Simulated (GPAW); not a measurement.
GaF:

```
Ga F
1.0
     0.00000    2.57696    2.57696
     2.57696    0.00000    2.57696
     2.57696    2.57696    0.00000
Ga F
1 1
Direct
  0.25000 0.25000 0.25000
  0.00000 0.00000 0.00000
```

The cell was built by a generator and needn't be a form met in nature.

Base run:

| Item | Value |
| --- | --- |
| Program | GPAW 26.7.0 |
| Functional | r2SCAN |
| Potentials or basis | GPAW PAW data sets (gpaw-data 1.2.1) |
| Cutoff | 800 eV |
| Basis | pw |
| k mesh | 9 × 9 × 9 |
| Occupations | fermi-dirac, width 0.05 eV |
| Spin | no spin polarisation |

Its results: band gap on the k mesh 1.14 eV, direct.

Problem. The run is repeated on the same cell with these changes: functional from r2SCAN to PBEh(alpha); cutoff from 800 eV to 600 eV; k mesh from 9 × 9 × 9 to 3 × 3 × 3. What comes out?

Solution. Band gap on the k mesh 3.83 eV, direct.

Several settings changed at once, so the effect can't be laid on one alone.

Caveats: some runs use coarse meshes; the mesh misses the band edges, which the band path finds closer together (some runs); exact exchange converges slowly with the k mesh, and this mesh is small (some runs); an odd mesh through Γ misses points on the zone boundary, where band edges often lie (some runs).

Wall-clock times with 2 atoms in the input: PBEh(alpha) single point, 73 s on 4 MPI ranks; r2SCAN band structure, 83 s on one thread. They ran on Arm Neoverse V2. Each time covers all that its run computed. The hosts were shared with other jobs, which can slow a run.
